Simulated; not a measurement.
# SbTePd: a short molecular-dynamics run

Aim: set SbTePd (a distorted structure, 12 atoms, not relaxed) in motion for 30 steps of 1 fs at constant energy, with velocities drawn for 2000 K, and see how temperature, energy and positions respond.

Program: an electronic-structure code. Level of theory: DFT PBE, plane waves, PAW, scalar-relativistic, no spin polarisation. These are calculated values, not measurements.

## (1) The starting structure

The cell holds 12 atoms (Pd4Sb4Te4): a = 6.527 Å, b = 6.503 Å, c = 6.628 Å, α = 89.12°, β = 87.95°, γ = 89.96°.

Coordinates:

```xyz
12
Lattice="6.5258 0.0016 0.1175 0.0016 6.5025 0.0502 0.1175 0.0502 6.6268" Properties=species:S:1:pos:R:3 pbc="T T T"
Pd    0.0839    0.2816    0.2679
Pd    3.3287    6.4503    3.4252
Pd    3.3731    3.4539    6.5920
Pd    6.2599    3.1290    3.4731
Sb    4.0569    3.9109    4.2981
Sb    5.7367    2.4472    0.9255
Sb    1.0097    5.6506    2.5338
Sb    2.4462    0.7786    5.6123
Te    2.4728    2.2917    2.4739
Te    0.9765    4.0636    5.8123
Te    5.9007    0.7627    4.4826
Te    4.2724    5.4944    1.1372
```

## (2) Molecular dynamics

The input, input.yaml:

```yaml
crystal:
  lattice:
    - [6.525828, 0.001642, 0.11749]
    - [0.001642, 6.5025, 0.050188]
    - [0.11749, 0.050188, 6.626757]
  atoms:
    - { symbol: Pd, position: [0.012129, 0.04299, 0.03988] }
    - { symbol: Pd, position: [0.500819, 0.987977, 0.500508] }
    - { symbol: Pd, position: [0.499077, 0.523463, 0.981941] }
    - { symbol: Pd, position: [0.950055, 0.477071, 0.50365] }
    - { symbol: Sb, position: [0.61011, 0.596408, 0.633269] }
    - { symbol: Sb, position: [0.876797, 0.375186, 0.121269] }
    - { symbol: Sb, position: [0.147787, 0.866065, 0.373181] }
    - { symbol: Sb, position: [0.3597, 0.113169, 0.839685] }
    - { symbol: Te, position: [0.372277, 0.349527, 0.364076] }
    - { symbol: Te, position: [0.133822, 0.618178, 0.870036] }
    - { symbol: Te, position: [0.8923, 0.111976, 0.659777] }
    - { symbol: Te, position: [0.651709, 0.843618, 0.153663] }
kpoints:
  mp_grid: { grid: [2, 2, 2] }
magnetization:
  spin_polarized: false
scf:
  occupations: { method: gaussian, width: 0.1 }
hamiltonian:
  pseudopotentials: { kind: paw }
  xc: pbe
basis:
  ecutwfc: 420
md:
  timestep: 1.0
  n_steps: 30
  ensemble: nve
  temperature: 2000.0
  initial_velocities: maxwell_boltzmann
  seed: 807690
```

Started as:

```sh
dft run input.yaml --threads 2 --pin off --max-ram 2560MiB --backend cpu --events-out ev --progress --plain --runs-dir out
```

Output:

```text
Warning: md: disabling space-group detection — thermal motion breaks the input geometry's symmetry, so no spatial operation reduces the k-mesh or symmetrises the density; time reversal is kept, so that k and −k are solved as one point where they differ and the mesh holds both, and exact exchange and, on two spinor components, a DFT+U term hold to it where the run has them: on two components no moment then forms, and a state that bears one, which a typed moment (crystal.atoms[].spin; refused beside efield: under a hybrid functional) reaches, can lie lower, under hf by electronvolts; crystal.symmetry.detect: false (a key that needs symmetry detection or time reversal refuses this as the deck is read) with time_reversal: false beside it drops time reversal too
Warning: RAYON_NUM_THREADS=2 ignored (pool sized by the plan → 2); use --threads N
Engine: dft, x86_64-unknown-linux-gnu
Pseudopotentials: kind: paw
Pseudopotential: Pd, paw, valence charge 18, recommended cutoff 420 eV (normal), Pd.paw
Pseudopotential: Sb, paw, valence charge 15, recommended cutoff 420 eV (normal), Sb.paw
Pseudopotential: Te, paw, valence charge 16, recommended cutoff 420 eV (normal), Te.paw
Functional definition: PBE
  parameter kappa = 0.804
  parameter beta = 0.06672455060314922
  exchange = pbe_x(kappa = kappa, mu = beta*pi^2/3)
  correlation = pbe_c(beta = beta)
Crystal: 12 atoms, lattice volume = 281.095 Å³
Basis set: ecut = 420 eV, 5505 PW (Γ), exchange–correlation on 90×90×90 points (8 copies of the dense FFT grid, shifted against one another)
Bands: 118, of which v1, the nominal top of the filled ones, is band 98 counted from 1 (97 counted from 0)
Symmetry: 1 space group operations
k-points: 8
Non-local potential: Pd, projectors of the file, l = 0: 2, l = 1: 2, l = 2: 2, l = 3: 1
Non-local potential: Sb, projectors of the file, l = 0: 2, l = 1: 2, l = 2: 2, l = 3: 2
Non-local potential: Te, projectors of the file, l = 0: 2, l = 1: 2, l = 2: 2, l = 3: 2
PAW form: soft (Blöchl's): semilocal exchange-correlation on the pseudo side does not see the compensation charge
PAW one-centre angular grid: Pd, 590 points (default); XC on 64 Gauss nodes
PAW one-centre angular grid: Sb, 590 points (default); XC on 64 Gauss nodes
PAW one-centre angular grid: Te, 590 points (default); XC on 64 Gauss nodes
Initial density: superposition of atomic densities (neutral atoms: chi_scale 0, normalization atom), corrected by the library's trained network
Initial wavefunctions: pseudopotential atomic-orbital guess
Functional: x = pbe(κ = 0.804, μ = 0.2195149727645171), c = pbe(β = 0.06672455060314922)
SCF iter   1: F=—  HF=-81751.570785 eV  |F-HF|=—  |Δ(HF+E_count)|=         —  Δρ=3.50e-3  dr2=5.62e-2  ethr=1.77e-3  ⟨swp⟩=6.4  Hψ=3576  notcnv=0  defer=37
preconditioner: auto → Kerker (q_TF=auto, 2.569 Å⁻¹)  [metal: Δε(μ)=0.070 eV  Ē_g=8.554 eV  σ=0.100 eV  W_gap=0.38  n_scr=80 (ndim 8)  ℏωp=20.3 eV  f_vac=0.000  D(μ)=3.30/eV (n_scr^D=18)]
SCF iter   2: F=—  HF=-81751.567564 eV  |F-HF|=—  |Δ(HF+E_count)|=   3.22e-3  Δρ=1.97e-3  dr2=2.48e-2  ethr=2.87e-5  ⟨swp⟩=2.1  Hψ=1405  notcnv=0  defer=41
SCF iter   3: F=—  HF=-81751.564004 eV  |F-HF|=—  |Δ(HF+E_count)|=   3.56e-3  Δρ=4.49e-4  dr2=2.46e-3  ethr=1.27e-5  ⟨swp⟩=2.0  Hψ=957  notcnv=0  defer=41
SCF iter   4: F=—  HF=-81751.563639 eV  |F-HF|=—  |Δ(HF+E_count)|=   3.65e-4  Δρ=2.02e-4  dr2=2.34e-4  ethr=1.25e-6  ⟨swp⟩=2.0  Hψ=1145  notcnv=0  defer=41
SCF iter   5: F=—  HF=-81751.563618 eV  |F-HF|=—  |Δ(HF+E_count)|=   2.05e-5  Δρ=6.47e-5  dr2=3.11e-5  ethr=1.20e-7  ⟨swp⟩=2.0  Hψ=1210  notcnv=0  defer=41
SCF iter   6: F=—  HF=-81751.563595 eV  |F-HF|=—  |Δ(HF+E_count)|=   2.38e-5  Δρ=2.31e-5  dr2=4.20e-6  ethr=1.59e-8  ⟨swp⟩=2.0  Hψ=1306  notcnv=0  defer=41
SCF iter   7: F=—  HF=-81751.563510 eV  |F-HF|=—  |Δ(HF+E_count)|=   8.46e-5  Δρ=9.80e-6  dr2=4.52e-7  ethr=2.14e-9  ⟨swp⟩=2.0  Hψ=1178  notcnv=0  defer=41
SCF iter   8: F=—  HF=-81751.563510 eV  |F-HF|=—  |Δ(HF+E_count)|=   3.01e-8  Δρ=3.97e-6  dr2=7.91e-8  ethr=2.31e-10  ⟨swp⟩=2.1  Hψ=1556  notcnv=0  defer=41
SCF iter   9: F=-81751.563510 eV  HF=-81751.563510 eV  |F-HF|=2.92e-9  |Δ(HF+E_count)|=   4.09e-9  Δρ=1.24e-6  dr2=7.04e-9  ethr=6.12e-12  ⟨swp⟩=3.0  Hψ=3589  notcnv=0
SCF 1 converged in 9 iterations: F = -81751.563510 eV  dr2 = 7.04e-9
md step     0: t =     0.00 fs  T =  2000.0 K  F+E_penalty+E_count = -81751.56350994 eV  E_kin = 2.843720 eV  conserved = -81748.71978996 eV  (9 SCF iters)
[... from here on, the SCF cycles and remarks between the steps are left out, and one step in 2 is shown ...]
md step     1: t =     1.00 fs  T =  1987.3 K  F+E_penalty+E_count = -81751.54547485 eV  E_kin = 2.825693 eV  conserved = -81748.71978178 eV  (7 SCF iters)
md step     3: t =     3.00 fs  T =  1964.4 K  F+E_penalty+E_count = -81751.51286498 eV  E_kin = 2.793097 eV  conserved = -81748.71976818 eV  (7 SCF iters)
md step     5: t =     5.00 fs  T =  1945.2 K  F+E_penalty+E_count = -81751.48550424 eV  E_kin = 2.765745 eV  conserved = -81748.71975959 eV  (2 SCF iters)
md step     7: t =     7.00 fs  T =  1930.0 K  F+E_penalty+E_count = -81751.46388784 eV  E_kin = 2.744131 eV  conserved = -81748.71975669 eV  (2 SCF iters)
md step     9: t =     9.00 fs  T =  1918.9 K  F+E_penalty+E_count = -81751.44817988 eV  E_kin = 2.728421 eV  conserved = -81748.71975919 eV  (2 SCF iters)
md step    11: t =    11.00 fs  T =  1911.9 K  F+E_penalty+E_count = -81751.43821550 eV  E_kin = 2.718449 eV  conserved = -81748.71976646 eV  (3 SCF iters)
md step    13: t =    13.00 fs  T =  1908.6 K  F+E_penalty+E_count = -81751.43353515 eV  E_kin = 2.713758 eV  conserved = -81748.71977746 eV  (3 SCF iters)
md step    15: t =    15.00 fs  T =  1908.5 K  F+E_penalty+E_count = -81751.43344342 eV  E_kin = 2.713652 eV  conserved = -81748.71979100 eV  (3 SCF iters)
md step    17: t =    17.00 fs  T =  1911.1 K  F+E_penalty+E_count = -81751.43708088 eV  E_kin = 2.717275 eV  conserved = -81748.71980582 eV  (2 SCF iters)
md step    19: t =    19.00 fs  T =  1915.6 K  F+E_penalty+E_count = -81751.44349983 eV  E_kin = 2.723679 eV  conserved = -81748.71982069 eV  (3 SCF iters)
md step    21: t =    21.00 fs  T =  1921.4 K  F+E_penalty+E_count = -81751.45173834 eV  E_kin = 2.731904 eV  conserved = -81748.71983445 eV  (3 SCF iters)
md step    23: t =    23.00 fs  T =  1927.8 K  F+E_penalty+E_count = -81751.46088870 eV  E_kin = 2.741042 eV  conserved = -81748.71984660 eV  (3 SCF iters)
md step    25: t =    25.00 fs  T =  1934.3 K  F+E_penalty+E_count = -81751.47015591 eV  E_kin = 2.750300 eV  conserved = -81748.71985561 eV  (2 SCF iters)
md step    27: t =    27.00 fs  T =  1940.4 K  F+E_penalty+E_count = -81751.47890236 eV  E_kin = 2.759041 eV  conserved = -81748.71986145 eV  (2 SCF iters)
md step    29: t =    29.00 fs  T =  1945.9 K  F+E_penalty+E_count = -81751.48667607 eV  E_kin = 2.766812 eV  conserved = -81748.71986422 eV  (2 SCF iters)
md step    30: t =    30.00 fs  T =  1948.3 K  F+E_penalty+E_count = -81751.49011079 eV  E_kin = 2.770246 eV  conserved = -81748.71986432 eV  (7 SCF iters)
SCF converged after 7 iterations
Free energy (F): -81751.490111 eV
Harris-Foulkes:  -81751.490111 eV  (|F-HF|=5.82e-11)
Internal energy: -81751.474551 eV  (E = F + TS)
E sigma→0 (E₀):  -81751.482331 eV
Entropy (-TS):   -0.015560 eV (-1.297 meV/atom)
Fermi energy:    13.467178 eV
--- Per-component energies (eV) ---
  E_band       = -2351.146508
  E_kinetic    = 3619.226189
  E_local      = -19864.842825  (includes V_loc(G=0)·N_el)
  E_nonlocal   = 1077.343438
  E_hartree    = 9647.982567
  E_xc         = -1732.437574
  E_vxc        = -1657.516181  (∫ρ·V_xc dr)
  E_paw        = -51955.596118  (= ΣΔE_a)
  E_vpaw       = -4821.321626  (= ΣTr[D̂ρ^β])
  E_aug_tail   = 0.000052  (compensation charges beyond the density's cutoff)
  E_ewald      = -22543.150280
  E_smearing   = -0.015560  (= −TS)
  E_closure    = 0.000000  (closes the sum)
  Σ components = -81751.490111   (vs F -81751.490111, Δ=0.00e0)
--- Forces (eV/Å), atoms counted from 1 ---
  atom   1  Pd     1.65271906    -0.50209918    -2.30112508
  atom   2  Pd     1.28003834    -0.07006117     1.33026658
  atom   3  Pd     0.29288128    -1.86728681     0.71068828
  atom   4  Pd     1.79060295     0.00269781     0.19753479
  atom   5  Sb     0.20893929     0.68028558    -0.97687346
  atom   6  Sb    -0.98836385     0.79182407     0.18914042
  atom   7  Sb    -1.49632919    -1.61611474     0.28075685
  atom   8  Sb     0.47780042     0.01654018     0.56264238
  atom   9  Te    -0.10934592     1.55013608    -0.19279663
  atom  10  Te    -0.89913255     0.36707267     0.08604346
  atom  11  Te    -0.47485200     0.39857915    -0.01293347
  atom  12  Te    -1.73495941     0.24843149     0.12665305
  max |Σ_I F_I| component: 5.14e-6 eV/Å
--- MD trajectory: 30 steps, t = 0.0 → 30.0 fs ---
  final state: T = 1948.3 K   F+E_penalty+E_count = -81751.49011079 eV   E_kin = 2.770246 eV
  conserved energy: peak-to-peak 1.076e-4 eV (8.969e-6 eV/atom) over 30.0 fs
```

Wall time 97 s (2 threads of Intel Xeon 6975P-C (Granite Rapids), shared host); peak memory 0.94 GiB.

## (3) What the atoms did

The trajectory, every 2 steps (energies from step 0); msd is the mean square displacement from the start, the centre of mass held:

```csv
time (fs),T (K),potential energy change (meV/atom),total energy change (meV/atom),msd Te (Å²),msd Sb (Å²),msd Pd (Å²)
0.0,2000,0.0,0.00,0.000,0.000,0.000
2.0,1975,2.9,0.00,0.000,0.000,0.000
4.0,1954,5.4,0.00,0.001,0.000,0.001
6.0,1937,7.5,0.00,0.002,0.001,0.001
8.0,1924,9.0,0.00,0.003,0.002,0.002
10.0,1915,10.1,0.00,0.004,0.003,0.004
12.0,1910,10.7,0.00,0.006,0.004,0.005
14.0,1908,10.9,0.00,0.009,0.006,0.007
16.0,1910,10.7,0.00,0.011,0.008,0.009
18.0,1913,10.3,0.00,0.014,0.010,0.011
20.0,1918,9.7,0.00,0.018,0.013,0.013
22.0,1925,8.9,0.00,0.021,0.015,0.016
24.0,1931,8.2,-0.01,0.025,0.018,0.018
26.0,1937,7.4,-0.01,0.029,0.022,0.021
28.0,1943,6.7,-0.01,0.034,0.025,0.024
30.0,1948,6.1,-0.01,0.039,0.029,0.027
```

time (fs), T (K) and a bar:
```
      0.0       2000 ##############################
      1.0       1987 ##########################
      3.0       1964 ##################
      4.0       1954 ###############
      5.0       1945 ############
      7.0       1930 #######
      8.0       1924 #####
      9.0       1919 ####
     10.0       1915 ##
     12.0       1910 #
     13.0       1909 
     14.0       1908 
     16.0       1910 
     17.0       1911 #
     18.0       1913 ##
     20.0       1918 ###
     21.0       1921 ####
     22.0       1925 #####
     23.0       1928 ######
     25.0       1934 #########
     26.0       1937 ##########
     27.0       1940 ###########
     29.0       1946 ############
     30.0       1948 #############
```

Pair distribution over the second half of the run:

```
r (Å)  g Pd–Sb  g Pd–Te
 0.68     0.00     0.00
 0.84     0.00     0.00
 1.00     0.00     0.00
 1.16     0.00     0.00
 1.32     0.00     0.00
 1.48     0.00     0.00
 1.64     0.00     0.00
 1.80     0.00     0.00
 1.96     0.00     0.00
 2.12     0.00     0.00
 2.28     0.00     0.00
 2.44     3.94     0.57
 2.60     4.43     6.37
 2.76     3.71     2.33
 2.92     1.98     2.72
 3.08     0.67     1.57
```

First peaks of g(r) (not always the tallest), and, where a minimum follows, the mean number of second-named atoms round a first-named one up to the next minimum:

```csv
pair,peak (Å),height,minimum (Å),neighbours
Pd–Sb,2.52,6.1,-,-
Pd–Te,2.60,6.4,-,-
```

## (4) Snapshots as a file

Extended XYZ, with forces in eV/Å:

```xyz
12
Lattice="6.526 0.002 0.117 0.002 6.503 0.050 0.117 0.050 6.627" Properties=species:S:1:pos:R:3:forces:R:3 pbc="T T T" time_fs=4.0 T=1954 dE=0.0650
Pd    0.064    0.284    0.299    0.472   -3.088   -1.327
Pd    3.332    6.432    3.406    0.699   -0.497    0.274
Pd    3.377    3.467    6.599   -0.057   -2.148    1.658
Pd    6.251    3.134    3.484    2.518    0.274   -0.311
Sb    4.040    3.894    4.297   -0.374    1.132   -1.621
Sb    5.751    2.458    0.940   -1.547    1.962    1.208
Sb    1.025    5.665    2.535   -0.829   -0.658    0.215
Sb    2.437    0.798    5.615    0.715    0.668    1.380
Te    2.467    2.259    2.466   -0.397    0.820   -0.298
Te    0.992    4.072    5.808   -0.528    0.903   -0.397
Te    5.901    0.745    4.481   -0.495   -0.520   -0.486
Te    4.277    5.509    1.110   -0.176    1.153   -0.295
12
Lattice="6.526 0.002 0.117 0.002 6.503 0.050 0.117 0.050 6.627" Properties=species:S:1:pos:R:3:forces:R:3 pbc="T T T" time_fs=8.0 T=1924 dE=0.1082
Pd    0.044    0.282    0.328    0.655   -2.939   -1.559
Pd    3.335    6.414    3.388    0.807   -0.448    0.538
Pd    3.380    3.477    6.609    0.011   -2.209    1.623
Pd    6.246    3.139    3.493    2.502    0.198   -0.254
Sb    4.023    3.878    4.294   -0.342    1.107   -1.656
Sb    5.763    2.471    0.957   -1.523    2.026    1.108
Sb    1.040    5.678    2.537   -0.982   -0.834    0.218
Sb    2.430    0.818    5.619    0.687    0.558    1.235
Te    2.461    2.227    2.459   -0.362    1.009   -0.300
Te    1.006    4.081    5.803   -0.657    0.828   -0.342
Te    5.901    0.727    4.479   -0.481   -0.388   -0.412
Te    4.282    5.525    1.082   -0.314    1.091   -0.198
12
Lattice="6.526 0.002 0.117 0.002 6.503 0.050 0.117 0.050 6.627" Properties=species:S:1:pos:R:3:forces:R:3 pbc="T T T" time_fs=11.0 T=1912 dE=0.1253
Pd    0.030    0.277    0.348    0.779   -2.742   -1.711
Pd    3.339    6.399    3.374    0.895   -0.408    0.716
Pd    3.383    3.482    6.618    0.063   -2.230    1.559
Pd    6.244    3.143    3.501    2.463    0.149   -0.204
Sb    4.010    3.868    4.290   -0.303    1.074   -1.642
Sb    5.771    2.483    0.970   -1.478    1.994    1.014
Sb    1.050    5.687    2.538   -1.094   -0.966    0.220
Sb    2.424    0.834    5.623    0.663    0.478    1.131
Te    2.456    2.204    2.452   -0.334    1.138   -0.299
Te    1.017    4.089    5.798   -0.739    0.769   -0.296
Te    5.900    0.713    4.477   -0.473   -0.283   -0.355
Te    4.285    5.537    1.060   -0.442    1.027   -0.133
12
Lattice="6.526 0.002 0.117 0.002 6.503 0.050 0.117 0.050 6.627" Properties=species:S:1:pos:R:3:forces:R:3 pbc="T T T" time_fs=15.0 T=1909 dE=0.1301
Pd    0.012    0.268    0.373    0.937   -2.376   -1.886
Pd    3.345    6.380    3.357    1.014   -0.353    0.922
Pd    3.386    3.487    6.632    0.130   -2.226    1.430
Pd    6.245    3.148    3.510    2.377    0.096   -0.129
Sb    3.993    3.855    4.283   -0.230    1.013   -1.575
Sb    5.779    2.500    0.989   -1.392    1.854    0.866
Sb    1.062    5.699    2.540   -1.230   -1.135    0.225
Sb    2.418    0.855    5.629    0.626    0.375    0.998
Te    2.450    2.174    2.444   -0.292    1.286   -0.291
Te    1.030    4.100    5.793   -0.825    0.689   -0.227
Te    5.899    0.693    4.474   -0.466   -0.138   -0.278
Te    4.288    5.555    1.032   -0.648    0.916   -0.056
12
Lattice="6.526 0.002 0.117 0.002 6.503 0.050 0.117 0.050 6.627" Properties=species:S:1:pos:R:3:forces:R:3 pbc="T T T" time_fs=19.0 T=1916 dE=0.1200
Pd   -0.004    0.255    0.395    1.102   -1.919   -2.032
Pd    3.353    6.359    3.341    1.124   -0.292    1.089
Pd    3.390    3.488    6.648    0.191   -2.183    1.263
Pd    6.249    3.154    3.519    2.255    0.056   -0.045
Sb    3.975    3.843    4.274   -0.136    0.938   -1.459
Sb    5.786    2.520    1.009   -1.287    1.627    0.698
Sb    1.073    5.709    2.543   -1.346   -1.292    0.233
Sb    2.412    0.877    5.637    0.587    0.275    0.871
Te    2.443    2.146    2.435   -0.248    1.403   -0.275
Te    1.042    4.112    5.787   -0.883    0.606   -0.151
Te    5.897    0.674    4.470   -0.464    0.009   -0.200
Te    4.291    5.574    1.004   -0.896    0.773    0.008
12
Lattice="6.526 0.002 0.117 0.002 6.503 0.050 0.117 0.050 6.627" Properties=species:S:1:pos:R:3:forces:R:3 pbc="T T T" time_fs=22.0 T=1925 dE=0.1073
Pd   -0.015    0.244    0.410    1.237   -1.539   -2.124
Pd    3.359    6.344    3.331    1.193   -0.241    1.187
Pd    3.393    3.487    6.661    0.230   -2.125    1.121
Pd    6.255    3.158    3.526    2.144    0.034    0.021
Sb    3.961    3.835    4.266   -0.052    0.874   -1.346
Sb    5.790    2.536    1.024   -1.203    1.417    0.563
Sb    1.080    5.715    2.545   -1.414   -1.398    0.242
Sb    2.409    0.893    5.644    0.557    0.202    0.781
Te    2.437    2.126    2.428   -0.213    1.469   -0.259
Te    1.050    4.122    5.782   -0.908    0.542   -0.089
Te    5.896    0.660    4.468   -0.464    0.118   -0.144
Te    4.293    5.589    0.983   -1.107    0.647    0.048
12
Lattice="6.526 0.002 0.117 0.002 6.503 0.050 0.117 0.050 6.627" Properties=species:S:1:pos:R:3:forces:R:3 pbc="T T T" time_fs=26.0 T=1937 dE=0.0889
Pd   -0.029    0.227    0.427    1.436   -1.014   -2.226
Pd    3.370    6.323    3.318    1.257   -0.162    1.281
Pd    3.397    3.483    6.680    0.270   -2.014    0.919
Pd    6.265    3.164    3.535    1.975    0.014    0.110
Sb    3.943    3.825    4.254    0.073    0.781   -1.171
Sb    5.795    2.560    1.045   -1.093    1.109    0.377
Sb    1.088    5.722    2.548   -1.475   -1.519    0.259
Sb    2.405    0.916    5.654    0.518    0.107    0.667
Te    2.430    2.102    2.419   -0.163    1.527   -0.231
Te    1.061    4.135    5.776   -0.916    0.455   -0.003
Te    5.893    0.641    4.464   -0.469    0.260   -0.074
Te    4.293    5.610    0.954   -1.414    0.456    0.091
12
Lattice="6.526 0.002 0.117 0.002 6.503 0.050 0.117 0.050 6.627" Properties=species:S:1:pos:R:3:forces:R:3 pbc="T T T" time_fs=30.0 T=1948 dE=0.0734
Pd   -0.040    0.208    0.440    1.653   -0.502   -2.301
Pd    3.382    6.302    3.307    1.280   -0.070    1.330
Pd    3.401    3.475    6.700    0.293   -1.867    0.711
Pd    6.278    3.169    3.545    1.791    0.003    0.198
Sb    3.925    3.816    4.241    0.209    0.680   -0.977
Sb    5.797    2.584    1.067   -0.988    0.792    0.189
Sb    1.093    5.727    2.551   -1.496   -1.616    0.281
Sb    2.401    0.938    5.665    0.478    0.017    0.563
Te    2.422    2.078    2.409   -0.109    1.550   -0.193
Te    1.070    4.149    5.769   -0.899    0.367    0.086
Te    5.890    0.622    4.460   -0.475    0.399   -0.013
Te    4.293    5.631    0.926   -1.735    0.248    0.127
```

## (5) What came out

| quantity | value |
| --- | --- |
| length | 30 steps of 1 fs |
| temperature, first and last step | 2000 and 1948 K |
| temperature, second half | mean 1927 K, from 1909 to 1948 K |
| potential energy, second half | +9 meV/atom from the start |
| largest change of the total energy | 0.01 meV/atom |
| mean square displacement, second half | Te 0.023, Sb 0.017, Pd 0.017 Å² |

In words: The temperature starts at 2000 K and averages 1927 K in the second half, where it still rises, from 1909 to 1948 K. The total energy strays from its start by at most 0.01 meV/atom, under 0.1 % of the mean kinetic energy, so a step of 1 fs is short enough over this time. The farthest move is 0.25 Å, against a mean nearest distance of 2.5 Å at the start: no atom has changed site so far. Averages from a run of 30 fs with 12 atoms are rough. The k-mesh is coarse for this cell.
